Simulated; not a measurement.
# Two states of YCrO3

```
Cr O Y
1.0
     4.09126    0.00000    0.00000
     0.00000    4.09126    0.00000
     0.00000    0.00000    4.09126
Cr O Y
1 3 1
Direct
  0.00000 0.00000 0.00000
  0.50000 0.00000 0.00000
  0.00000 0.50000 0.00000
  0.00000 0.00000 0.50000
  0.50000 0.50000 0.50000
```

Level: PBE; 420 eV; 6×6×6 Γ-centred mesh; gaussian occupations (width 0.0146 eV); the program, fixed geometry.

State A: no moments (no spin polarisation). State B: Cr1 up (collinear spin).

**Question.** Which state is lower, and how do they differ?

**Answer.** State B is lower by 264.3 meV an atom at zero smearing.

```csv
state,free energy (meV/atom),largest moment in a small sphere (μB),net moment (μB/cell),gap on mesh (eV),pressure (GPa),largest force (eV/Å)
A,264.2,0.00,0.00,metal,-29.9,0.00
B,0.0,2.40,3.00,0.41,-25.5,0.00
```

Origin: a known structure type with other elements, at an estimated volume, so it need not be a known compound. Caveats: atoms or cell far from equilibrium; odd electron count without spin polarisation, so a magnetic state may lie lower.

Of two timed runs behind this (inputs of 5 atoms), the shorter took 25 s of wall time and the longer 31 s, on one thread (processor not recorded). The program was a development build.
